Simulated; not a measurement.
# Pt (hcp type): the cost of one run

Method: DFT PBE, with the methods named in each step.

This is Pt in the hcp structure; at room conditions it is fcc.

3 further runs of the same task are left out: 1 for a known fault of the program, 2 that didn't finish.

**1. The starting structure**

It takes space group P6_3/mmc (No. 194, hexagonal). The conventional cell has a = 2.816 Å, b = 2.816 Å, c = 4.562 Å, α = 90.00°, β = 90.00°, γ = 120.00°. Pt (site symmetry -6m2) is surrounded by 12 Pt at 2.80 to 2.82 Å.

As a file:

```cif
data_structure
_symmetry_space_group_name_H-M 'P 1'
_symmetry_Int_Tables_number 1
_cell_length_a 2.8158
_cell_length_b 2.8158
_cell_length_c 4.5616
_cell_angle_alpha 90.000
_cell_angle_beta 90.000
_cell_angle_gamma 120.000
_cell_volume 31.32
loop_
_atom_site_label
_atom_site_type_symbol
_atom_site_fract_x
_atom_site_fract_y
_atom_site_fract_z
_atom_site_occupancy
Pt1 Pt 0.33333 0.66667 0.25000 1
Pt2 Pt 0.66667 0.33333 0.75000 1
```

Atoms are numbered in the order of the input: Pt1, Pt2.

**2. The bond as given, LAPW**

Contents of input.yaml:

```yaml
crystal:
  lattice:
    - [2.8157965965, 0.0, 0.0]
    - [-1.4078982983, 2.4385513845, 0.0]
    - [0.0, 0.0, 4.5615904864]
  atoms:
    - { symbol: Pt, position: [0.3333333333, 0.6666666667, 0.25] }
    - { symbol: Pt, position: [0.6666666667, 0.3333333333, 0.75] }
kpoints:
  mp_grid: { grid: [12, 12, 7] }
scf:
  occupations: { method: fermi_dirac, width: 0.05 }
hamiltonian:
  xc: pbe
  pseudopotentials: { kind: all_electron, lapw: { basis_error: 0.001 } }
output:
  forces: true
  stress: true
  eigenvalues: true
  populations: true
```

On the command line:

```sh
dft run input.yaml --threads 1 --pin off --max-ram 2048MiB --backend cpu --events-out ev --progress --plain --runs-dir out
```

**Question.** How long does this run take on 1 thread of Arm Neoverse V1, shared host, and how much memory does it need?

About 45 s, with a peak of 0.47 GiB.
